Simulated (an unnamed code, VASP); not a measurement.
# MoS3: VASP beside the unnamed code, part 2 of 2

Wanted: the spread between two codes on one cell, functional and k mesh. The cell is generated by rule, not measured, and may not be a known phase. The cell is taken from a series of runs on this material, whose earlier steps may have relaxed, scaled, displaced or heated it; both programs get it as it stands.

VASP 6.6.1 and the unnamed code.

So far. Step 2 (unnamed code: single point, PBEsol, pair 1): The run ends at a pressure of 0.38 GPa, with forces up to 2.0 eV/Å. Step 3 (VASP: single point, PBEsol, pair 1): The run ends at a pressure of 0.27 GPa, with forces up to 2.0 eV/Å.

### 5. VASP: single point, PBEsol, pair 2

Level of this step: PBEsol, no spin polarisation; plane waves and PAW (Mo_sv, S); invented cell (VASP).

A single point takes one fixed geometry, so differences don't come from the geometry; what else differs is listed under the comparison.

Contents of INCAR:

```
SYSTEM = MoS3
PREC = Accurate
ENCUT = 500
EDIFF = 1E-06
NELM = 120
ISMEAR = 1
SIGMA = 0.15
LREAL = .FALSE.
ALGO = Normal
GGA = PS
NBANDS = 40
LASPH = .TRUE.
LORBIT = 11
LWAVE = .FALSE.
LCHARG = .FALSE.
ISIF = 2
GGA_COMPAT = .FALSE.
EFERMI = MIDGAP
KPAR = 2
```

Contents of POSCAR:

```
MoS3
1.0
    4.6295550062      4.6295550062      0.0000000000
    4.6295550062      0.0000000000      4.6295550062
    4.6295550062      0.0000000000     -4.6295550062
Mo S
2 6
Direct
    0.0000000000      0.0000000000      0.0000000000
    0.0000000000      0.5000000000      0.5000000000
    0.0000000000      0.2543200696      0.7456799304
    0.0000000000      0.7456799304      0.2543200696
    0.4827197215      0.7586401392      0.7586401392
    0.5172802785      0.2413598607      0.2413598607
    0.0000000000      0.2543200696      0.2543200696
    0.0000000000      0.7456799304      0.7456799304
```

Contents of KPOINTS:

```
Automatic mesh
0
Gamma
8 8 8
0 0 0
```

PAW data sets: Mo_sv and S (PBE family, release 64).

Run with:

```console
$ mpirun -np 2 vasp_std
```

Numbers of over 12 decimals in the logs are rounded to 6 here.

The program printed:

```text
[banner, memory and clock lines left out]
running    2 mpi-ranks, on    1 nodes
[...]
[... a notice as in an earlier step ...]

 LDA part: xc-table for (Slater+PW92), standard interpolation
 POSCAR, INCAR and KPOINTS ok, starting setup
[...]
entering main loop
       N       E                     dE             d eps       ncg     rms          rms(c)
DAV:   1     0.478418072886E+03    0.47842E+03   -0.31483E+04  5400   0.140E+03
DAV:   2    -0.220649795368E+02   -0.50048E+03   -0.48154E+03  6000   0.333E+02
DAV:   3    -0.546219215825E+02   -0.32557E+02   -0.31260E+02  5840   0.771E+01
DAV:   4    -0.555343212329E+02   -0.91240E+00   -0.90440E+00  5504   0.133E+01
[...]
DAV:  16    -0.499413783883E+02   -0.68655E-05   -0.41966E-06  4232   0.766E-03    0.464E-03
DAV:  17    -0.499413801131E+02   -0.17248E-05   -0.16660E-06  4232   0.477E-03    0.123E-03
DAV:  18    -0.499413802087E+02   -0.95600E-07   -0.12461E-07  2704   0.159E-03
   1 F= -.49941380E+02 E0= -.49946487E+02  d E =0.153206E-01
```

Hardware: 2 MPI ranks of Intel Xeon 6975P-C (Granite Rapids), shared host.

OUTCAR, selected parts (step 5):

```text
  Total        0.5399645      1.3889044      0.5399645      0.0000000     -0.0000000     -0.0000000
  in kB        4.3594131     11.2133451      4.3594131      0.0000000     -0.0000000     -0.0000000
  external PRESSURE =       6.6440571 kB  Pullay stress =       0.0000000 kB

 POSITION                                       TOTAL-FORCE (eV/Angst)
 -----------------------------------------------------------------------------------
      0.00000      0.00000      0.00000        -0.000000      0.000000     -0.000000
      4.62956      0.00000      0.00000         0.000000      0.000000     -0.000000
      4.62956      0.00000     -2.27478         0.000000      0.000000     -0.089376
      4.62956      0.00000      2.27478         0.000000     -0.000000      0.089376
      9.25911      2.23478      0.00000         0.000000      0.247399     -0.000000
      4.62956      2.39478      0.00000        -0.000000     -0.247399     -0.000000
      2.35478      0.00000      0.00000        -0.089376      0.000000     -0.000000
      6.90433      0.00000      0.00000         0.089376     -0.000000     -0.000000
 -----------------------------------------------------------------------------------
    total drift:                                0.000001     -0.000000      0.000000

  FREE ENERGIE OF THE ION-ELECTRON SYSTEM (eV)
  ---------------------------------------------------
  free  energy   TOTEN  =       -49.9413802087 eV

  energy  without entropy=      -49.9567007929  energy(sigma->0) =      -49.94648707

[... 3 further parts left out ...]
[key lines of the parts left out:]
E-fermi :   3.2337
```

The gap is under twice the smearing width, so the edge states are partly filled and the run can't tell a small gap from a semimetal. Methfessel-Paxton smearing is not meant for a cell with a gap.

### 6. The unnamed code: single point, PBEsol, pair 2

The same cell, functional, mesh and smearing now go to the unnamed code, which takes its cutoff from its data sets.

The cell is taken from a series of runs on this material, whose earlier steps may have relaxed, scaled, displaced or heated it; both programs get it as it stands.

Contents of input.yaml:

```yaml
crystal:
  lattice:
    - [4.6295550062, 4.6295550062, 0.0]
    - [4.6295550062, 0.0, 4.6295550062]
    - [4.6295550062, 0.0, -4.6295550062]
  atoms:
    - { symbol: Mo, position: [0.0, 0.0, 1.0] }
    - { symbol: Mo, position: [0.0, 0.5, 0.5] }
    - { symbol: S, position: [0.0, 0.2543200696, 0.7456799304] }
    - { symbol: S, position: [0.0, 0.7456799304, 0.2543200696] }
    - { symbol: S, position: [0.4827197215, 0.7586401393, 0.7586401393] }
    - { symbol: S, position: [0.5172802785, 0.2413598607, 0.2413598607] }
    - { symbol: S, position: [0.0, 0.2543200696, 0.2543200696] }
    - { symbol: S, position: [0.0, 0.7456799304, 0.7456799304] }
kpoints:
  mp_grid: { grid: [8, 8, 8] }
hamiltonian:
  xc: pbesol
  pseudopotentials: { kind: nc, accuracy: standard }
scf:
  occupations: { method: methfessel_paxton, width: 0.15 }
output:
  forces: true
  stress: true
  eigenvalues: true
```

Run with:

```console
$ dft run input.yaml --threads 4 --pin off --max-ram 7168MiB --backend cpu --events-out ev --progress --plain --runs-dir out
```

The program printed:

```text
[...]
Crystal: 8 atoms, lattice volume = 198.448 Å³
Basis set: ecut = 1088.45545 eV, 16361 PW (Γ), exchange–correlation on 144×144×144 points (8 copies of the dense FFT grid, shifted against one another)
Bands: 40, of which v1, the nominal top of the filled ones, is band 32 counted from 1 (31 counted from 0)
Symmetry: 16 space group operations
[...]
k-points: 59 of 512
[...]
k-point 0: bands = [... 28 lower, 4.2666, 4.9734, 4.9744, 4.9744, 5.8231, 5.8662, 5.8662, 5.9468, ... 4 higher]
  k-point 1: bands = [... 28 lower, 4.5111, 4.7406, 4.7526, 4.9877, 5.7087, 5.7561, 5.7888, 6.4257, ... 4 higher]
  k-point 2: bands = [... 28 lower, 4.4368, 5.0098, 5.0329, 5.1657, 5.4175, 5.5303, 5.6248, 6.6693, ... 4 higher]
  k-point 58: bands = [... 28 lower, 3.6554, 3.8146, 4.7508, 4.7508, 5.8038, 6.0043, 6.9116, 6.9116, ... 4 higher]
[key lines of the parts left out:]
SCF converged after 11 iterations
Free energy (F): -5623.442520 eV
Fermi energy:    5.373401 eV
P = ⅓ Tr σ = 0.7613 GPa (7.613 kbar)
```

Run time: 29 s. Hardware: 4 threads of Arm Neoverse V2, shared host.

The run ends at a pressure of 0.76 GPa, with forces up to 0.27 eV/Å.

### 7. Side by side

The two programs side by side:

| quantity | unnamed code | VASP | difference |
| --- | --- | --- | --- |
| pressure (GPa) | 0.76 | 0.66 | +0.10 |

Forces (eV/Å; atoms numbered as in POSCAR):

| atom | unnamed code x, y, z | VASP x, y, z |
| --- | --- | --- |
| Mo1 | 0.000, 0.000, 0.000 | 0.000, 0.000, 0.000 |
| Mo2 | 0.000, 0.000, 0.000 | 0.000, 0.000, 0.000 |
| S3 | 0.000, 0.000, -0.099 | 0.000, 0.000, -0.089 |
| S4 | 0.000, 0.000, 0.099 | 0.000, 0.000, 0.089 |
| S5 | 0.000, 0.266, 0.000 | 0.000, 0.247, 0.000 |
| S6 | 0.000, -0.266, 0.000 | 0.000, -0.247, 0.000 |
| S7 | -0.099, 0.000, 0.000 | -0.089, 0.000, 0.000 |
| S8 | 0.099, 0.000, 0.000 | 0.089, 0.000, 0.000 |

The forces differ by 6.4 meV/Å r.m.s., which is 8.0 % of the r.m.s. force of 0.080 eV/Å (both taken over all components).

### 8. VASP: single point, PBEsol, pair 3

With cell and atoms fixed, the geometry can't cause a difference; cores, projectors, grids and the points listed under the comparison can.

INCAR is that of step 5.

Contents of POSCAR:

```
MoS3
1.0
    4.6295550062      4.6295550062      0.0000000000
    4.6295550062      0.0000000000      4.6295550062
    4.6295550062      0.0000000000     -4.6295550062
Mo S
2 6
Direct
    0.0000000000      0.0000000000      0.0000000000
    0.0000000000      0.5000000000      0.5000000000
    0.0000000000      0.2348797563      0.7651202437
    0.0000000000      0.7651202437      0.2348797563
    0.5302404874      0.7348797563      0.7348797563
    0.4697595126      0.2651202437      0.2651202437
    0.0000000000      0.2500000000      0.2500000000
    0.0000000000      0.7500000000      0.7500000000
```

KPOINTS is that of step 5.

Run with:

```console
$ mpirun -np 2 vasp_std
```

The program printed:

```text
[... set-up lines as in an earlier step ...]
 entering main loop
       N       E                     dE             d eps       ncg     rms          rms(c)
DAV:   1     0.480243204304E+03    0.48024E+03   -0.31519E+04  5416   0.140E+03
DAV:   2    -0.214650031492E+02   -0.50171E+03   -0.48313E+03  6008   0.332E+02
DAV:   3    -0.543044017764E+02   -0.32839E+02   -0.31611E+02  5872   0.773E+01
DAV:   4    -0.552053385291E+02   -0.90094E+00   -0.89321E+00  5576   0.133E+01
[...]
DAV:  15    -0.497389810558E+02   -0.95337E-05   -0.68138E-06  4488   0.103E-02    0.608E-03
DAV:  16    -0.497389828069E+02   -0.17511E-05   -0.25117E-06  4328   0.704E-03    0.259E-03
DAV:  17    -0.497389830016E+02   -0.19474E-06   -0.21985E-07  2728   0.223E-03
   1 F= -.49738983E+02 E0= -.49741231E+02  d E =0.674406E-02
```

From OUTCAR (step 8):

```text
  Total        0.6472238      4.3136629      4.3136629      0.0000000      0.0000000      0.0000000
  in kB        5.2253730     34.8264369     34.8264369      0.0000000      0.0000000      0.0000000
  external PRESSURE =      24.9594156 kB  Pullay stress =       0.0000000 kB

 POSITION                                       TOTAL-FORCE (eV/Angst)
 -----------------------------------------------------------------------------------
      0.00000      0.00000      0.00000         0.000000      0.000000      0.000000
      4.62956      0.00000      0.00000         0.000000      0.000000      0.000000
      4.62956      0.00000     -2.45478         0.000000      0.000000      1.407950
      4.62956      0.00000      2.45478         0.000000      0.000000     -1.407950
      9.25911      2.45478      0.00000        -0.000000     -1.407950      0.000000
      4.62956      2.17478      0.00000         0.000000      1.407950      0.000000
      2.31478      0.00000      0.00000         0.000000      0.000000      0.000000
      6.94433      0.00000      0.00000         0.000000      0.000000      0.000000
 -----------------------------------------------------------------------------------
    total drift:                                0.000000     -0.000000     -0.000000

  FREE ENERGIE OF THE ION-ELECTRON SYSTEM (eV)
  ---------------------------------------------------
  free  energy   TOTEN  =       -49.7389830016 eV

  energy  without entropy=      -49.7457270587  energy(sigma->0) =      -49.74123102

[... 2 parts as in an earlier step ...]

[... 1 further part left out ...]
[key lines of the parts left out:]
E-fermi :   3.1624
```

The run ends at a pressure of 2.50 GPa, with forces up to 1.4 eV/Å.

### 9. The unnamed code: single point, PBEsol, pair 3

The same cell, functional, mesh and smearing now go to the unnamed code, which takes its cutoff from its data sets.

The cell is taken from a series of runs on this material, whose earlier steps may have relaxed, scaled, displaced or heated it; both programs get it as it stands.

input.yaml, the sections that differ from step 6:

```yaml
crystal:
  lattice:
    - [4.6295550062, 4.6295550062, 0.0]
    - [4.6295550062, 0.0, 4.6295550062]
    - [4.6295550062, 0.0, -4.6295550062]
  atoms:
    - { symbol: Mo, position: [0.0, 0.0, 1.0] }
    - { symbol: Mo, position: [0.0, 0.5, 0.5] }
    - { symbol: S, position: [0.0, 0.2348797563, 0.7651202437] }
    - { symbol: S, position: [0.0, 0.7651202437, 0.2348797563] }
    - { symbol: S, position: [0.5302404874, 0.7348797563, 0.7348797563] }
    - { symbol: S, position: [0.4697595126, 0.2651202437, 0.2651202437] }
    - { symbol: S, position: [0.0, 0.25, 0.25] }
    - { symbol: S, position: [0.0, 0.75, 0.75] }
# kpoints, hamiltonian, scf, output: as in step 6
```

Run with:

```console
$ dft run input.yaml --threads 4 --pin off --max-ram 7168MiB --backend cpu --events-out ev --progress --plain --runs-dir out
```

The program printed:

```text
[...]
Crystal: 8 atoms, lattice volume = 198.448 Å³
Basis set: ecut = 1088.45545 eV, 16361 PW (Γ), exchange–correlation on 144×144×144 points (8 copies of the dense FFT grid, shifted against one another)
Bands: 40, of which v1, the nominal top of the filled ones, is band 32 counted from 1 (31 counted from 0)
Symmetry: 16 space group operations
[...]
k-points: 59 of 512
[...]
k-point 0: bands = [... 28 lower, 4.2687, 5.0019, 5.0078, 5.0078, 5.8837, 5.9211, 5.9211, 5.9891, ... 4 higher]
  k-point 1: bands = [... 28 lower, 4.4816, 4.7228, 4.7457, 4.9815, 5.8171, 5.8401, 6.0333, 6.3812, ... 4 higher]
  k-point 2: bands = [... 28 lower, 4.4189, 4.7693, 4.9774, 5.0601, 5.6189, 5.6584, 5.9246, 6.7152, ... 4 higher]
  k-point 58: bands = [... 28 lower, 3.4448, 3.8847, 4.7607, 4.7607, 5.8965, 6.0823, 6.8752, 6.8752, ... 4 higher]
[key lines of the parts left out:]
SCF converged after 11 iterations
Free energy (F): -5623.234070 eV
Fermi energy:    5.403489 eV
P = ⅓ Tr σ = 2.6155 GPa (26.155 kbar)
```

Wall time 29 s (4 threads of Arm Neoverse V2, shared host).

The run ends at a pressure of 2.62 GPa, with forces up to 1.4 eV/Å.

### 10. Side by side

Both answers:

| quantity | unnamed code | VASP | difference |
| --- | --- | --- | --- |
| pressure (GPa) | 2.62 | 2.50 | +0.12 |
| gap on the k mesh (eV) | 0.324 | 0.326 | -0.001 |

Forces (eV/Å; atoms numbered as in POSCAR):

```csv
atom,"unnamed code x, y, z","VASP x, y, z"
Mo1,"0.000, 0.000, 0.000","0.000, 0.000, 0.000"
Mo2,"0.000, 0.000, 0.000","0.000, 0.000, 0.000"
S3,"0.000, 0.000, 1.434","0.000, 0.000, 1.408"
S4,"0.000, 0.000, -1.434","0.000, 0.000, -1.408"
S5,"0.000, -1.434, 0.000","0.000, -1.408, 0.000"
S6,"0.000, 1.434, 0.000","0.000, 1.408, 0.000"
S7,"0.000, 0.000, 0.000","0.000, 0.000, 0.000"
S8,"0.000, 0.000, 0.000","0.000, 0.000, 0.000"
```

The forces differ by 11 meV/Å r.m.s., which is 1.9 % of the r.m.s. force of 0.575 eV/Å (both taken over all components). A gap on the mesh is an upper bound, since the band edges may lie between its points.

### 11. Outcome

```json
{
 "r.m.s. force difference (single point, PBEsol, pair 1)": "3.7 % of the r.m.s. force",
 "r.m.s. force difference (single point, PBEsol, pair 2)": "6.4 meV/Å",
 "r.m.s. force difference (single point, PBEsol, pair 3)": "1.9 % of the r.m.s. force"
}
```

In words: The r.m.s. force difference is 3.7 % of the r.m.s. force (single point, PBEsol, pair 1), beyond the 3 % picked in this series as the mark of a large difference. What causes the difference of the single point, PBEsol, pair 1 pair stays open here. 5 further pairs of this series are not shown here. How closely two codes agree says nothing of how well the functional describes the real material.

[Lines on the potential files, build, host, timing and source positions are cut from VASP's logs without a mark.]

[Logs are printed without paths, hosts, clocks, repeated set-up lines and the standing remarks that a program may print on its own settings, such as how far it seeks lower states.]

[Hosts, paths, dates, database ids (printed as entryN), source tags and the programs' standing remarks are cut or masked in the printed files.]

[VASP runs that did not converge can be left out without a line of their own.]
